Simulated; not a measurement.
Formation energy of InRh

```xyz
2
Lattice="3.2372 0.0000 0.0000 0.0000 3.2372 0.0000 0.0000 0.0000 3.2372" Properties=species:S:1:pos:R:3 pbc="T T T"
In    1.6186    1.6186    1.6186
Rh    0.0000    0.0000    0.0000
```

The cell comes from a relaxation on PAW files under the same functional, begun from a database entry that needn't be the ground state.

Level of theory: DFT with PBE, scalar-relativistic, in the program; a Γ-centred 13×13×13 k mesh, Fermi–Dirac smearing of 0.05 eV, no spin polarisation. LAPW: all electrons, basis error target 0.5 meV/atom; PAW: frozen-core files, cutoff 420 eV; crystal datasets: all electrons, by PAW datasets that the program makes for each cell.

The elements are taken as In bct, Rh fcc, each relaxed on PAW files under the same functional and computed by the same method as the compound; zero-point and thermal terms are left out.

(1) What is the formation energy by LAPW, and how far do the other methods lie from it?

(2) Give the LAPW value for one formula unit in kJ/mol.

(3) How does the cell move when LAPW relaxes it further?

Results:

(1) -0.393 eV/atom; PAW -1.4 meV/atom; crystal datasets 0.0 meV/atom. The compound is bound against these elements; other compounds of the system weren't compared.

(2) -0.393 eV/atom × 2 atoms × 96.485 kJ/(mol·eV) = -75.8 kJ/mol, at zero temperature and without zero-point motion.

(3) It takes no step: the LAPW pressure of 0.00 GPa and the forces already lie within the run's tolerances.

Cost: 4 timed runs behind this (inputs of 2 atoms) took 4.4 to 47 s of wall time each, on one thread of Arm Neoverse V1. Launch command: `dft run input.yaml --threads 1 --pin off --max-ram 2048MiB --backend cpu --events-out ev --progress --plain --runs-dir out`. The hosts were shared with other jobs. The program was a development build.
